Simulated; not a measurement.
BeTe: a prediction, then the measurements

Method: DFT PBE, scalar-relativistic, plane waves, PAW.

Cutoff 420 eV; k points 8×8×8 on the computed 2-atom cell (Γ-centred); Gaussian smearing, width 0.02 eV; no spin polarisation.

Relaxed structure:

```cif
data_structure
_symmetry_space_group_name_H-M 'P 1'
_symmetry_Int_Tables_number 1
_cell_length_a 4.0051
_cell_length_b 4.0051
_cell_length_c 4.0051
_cell_angle_alpha 60.000
_cell_angle_beta 60.000
_cell_angle_gamma 60.000
_cell_volume 45.43
loop_
_atom_site_label
_atom_site_type_symbol
_atom_site_fract_x
_atom_site_fract_y
_atom_site_fract_z
_atom_site_occupancy
Be1 Be 0.00000 0.00000 0.00000 1
Te1 Te 0.75000 0.75000 0.75000 1
```

- Space group: F-43m (No. 216)
- Volume per atom: 22.71 Å³
- Formation energy from the elements' standard states (uncorrected): -0.361 eV/atom
- Kohn–Sham band gap: 2.03 eV, indirect from Γ to X
- Orbital (Löwdin) character of the top 1 eV of the valence band: Te 5p 89 %, unprojected 10 %
- Electron masses at the edge by direction of the standard setting (m_e; one valley, along these axes only; no spin-orbit coupling): x: 1.9; y: 0.26; z: 0.26
- Hole masses at the edge by direction of the standard setting (m_e; one valley, along these axes only; no spin-orbit coupling): x: 0.35, 0.35, 0.20; y: 0.35, 0.35, 0.20; z: 0.35, 0.35, 0.20
- Bulk modulus: 56 GPa
- Its pressure derivative: 4.0
- Electronic dielectric constant xx, yy, zz (independent particles): 8.0, 8.0, 8.0
- Bader charge by site (e): Be (1 in the cell) 1.47, Te (1 in the cell) -1.47

Spin-orbit coupling is left out, which matters for the bands of heavy elements.

**Against measurements.**

A measured lattice constant a of BeTe is 5.626 Å (300 K; a printed reference work (data compilation)); the calculated 5.664 Å exceeds it by 0.7 %. The calculation is for 0 K without zero-point motion.

The cell was reached from a generator's guess, though it ends in a space group that the part of the Crystallography Open Database at hand lists for this formula. Kohn–Sham gaps at this level usually fall short of measured ones.

Run times: 4 of the runs behind this (inputs of 2 atoms) took 2.3 to 18 s of wall time each, on one thread of Intel Xeon 6975P-C (Granite Rapids). Of these: PBE cell relaxation (2 runs), 2.3 to 5.1 s each; PBE single point, 18 s. Launch command: `dft run input.yaml --threads 1 --pin off --max-ram 2560MiB --backend cpu --events-out ev --progress --plain --runs-dir out`. This isn't a like-for-like benchmark. The hosts were shared with other jobs. The program was a development build.
